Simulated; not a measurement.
## Calculated ¹⁴N nuclear quadrupole resonance for NbN at a changed volume

Cell: a COD entry, relaxed with PBE at fixed cell and then changed (volume scaled by 0.98, ions relaxed).

```xyz
4
Lattice="2.9471 0.0000 0.0000 -1.4735 2.5523 0.0000 0.0000 0.0000 5.5008" Properties=species:S:1:pos:R:3 pbc="T T T"
Nb    0.0000    1.7015    1.3752
Nb    1.4735    0.8508    4.1256
N     0.0000    0.0000    0.0000
N     0.0000    0.0000    2.7504
```

Atom numbers follow the list; atoms alike are taken as one site, whose name carries the number of the first.

Method: Kohn–Sham DFT, PBE, plane waves and PAW, scalar-relativistic, collinear spin, 420 eV cutoff, Γ-centred 18×18×9 k-points, Fermi–Dirac smearing 0.05 eV. Start moments as typed (μB): 2 on each Nb, none on the rest.

¹⁴N: I = 1, Q = 20.44 mb (year-2017 value). Static lattice, zero field.

(1) At which frequencies do the ¹⁴N NQR lines lie?

Answers

(1) For I = 1 the lines are ν± = (3/4)|C_Q|(1 ± η/3) and ν₀ = |C_Q|η/2.

```json
{"site": "N", "atoms": "3, 4", "V_zz (10²¹ V/m²)": "-0.81", "C_Q (MHz)": "-0.401", "η": "0.00", "line frequencies (MHz)": "0.301"}
```

An axis of threefold or higher order runs through N, so V_zz lies along it and η is zero.

With no gap above 0.1 eV, as in a metal, the gradients can converge slowly in k. Without spin–orbit coupling (the program notes it for Nb) the gradients can shift by some per cent, and by up to a factor of two, as the program warns. At this changed cell the PBE pressure is 13 GPa. The start moments die out, and the run ends without spin.

The run behind this (4 atoms in its input) took 19 s on one thread of AMD EPYC 9R14 (Zen 4), with a peak memory of 0.65 GiB. Launch command: `dft run input.yaml --threads 1 --pin off --max-ram 3072MiB --backend cpu --events-out ev --progress --plain --runs-dir out`. The host was shared, so the time is rough. The program was a development build.
